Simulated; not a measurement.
Theory: DFT PBE, scalar-relativistic, plane waves, PAW. Settings: cutoff 420 eV, Γ-centred meshes spaced at most about 0.3 Å⁻¹, and about 0.25 Å⁻¹ or finer for metals (2π included), Gaussian smearing. No spin polarisation.

Temperature and zero-point effects are left out.

Two forms of MoRu5 were relaxed alike.

A.

```
Mo Ru
1.0
     4.75443    0.00000    0.00000
    -2.37721    4.11745    0.00000
     0.00000    0.00000    4.31633
Mo Ru
1 5
Direct
  0.00000 0.00000 0.00000
  0.33333 0.66667 0.00000
  0.66667 0.33333 0.00000
  0.66152 0.66152 0.50000
  0.33848 0.00000 0.50000
  0.00000 0.33848 0.50000
```

B.

```
Mo Ru
1.0
     2.73834    0.00000    0.00000
    -1.36917    2.37147    0.00000
     0.00000    0.00000   13.03453
Mo Ru
1 5
Direct
  0.00000 0.00000 0.50000
  0.33333 0.66667 0.00000
  0.33333 0.66667 0.32874
  0.33333 0.66667 0.67126
  0.00000 0.00000 0.83674
  0.00000 0.00000 0.16326
```

Question: Which placement of the atoms is lower in energy, and by how much?

Answer: A is lower, by 61 meV/atom. The two share one framework of sites and differ in which element sits where. A has Mo and Ru ordered on hcp sites, space group P-62m (No. 189), 14.1 Å³/atom and no gap on its mesh; B has Mo and Ru ordered on hcp sites, space group P-6m2 (No. 187), 14.1 Å³/atom and no gap. Counting all near atoms (those within 1.25 times the shortest distance at each site), A and B both have Mo 12, Ru 12. In A, Mo has 12 Ru at 2.69–2.74 Å; Ru on a site of symmetry -6 is surrounded by 9 Ru at 2.67–2.74 Å and 3 Mo at 2.74 Å; Ru on a site of symmetry m2m has 10 Ru at 2.67–2.79 Å and 2 Mo at 2.69 Å. In B, Mo is surrounded by 6 Ru at 2.74 Å and 6 Mo at 2.74 Å; Ru on a site of symmetry -6m2 is surrounded by 12 Ru at 2.65–2.74 Å; around Ru on a site of symmetry 3m lie 9 Ru at 2.67–2.74 Å and 3 Mo at 2.74 Å; 1 more site not described. Both come from invented guesses.

Cells relaxed within their symmetry can be saddle points.
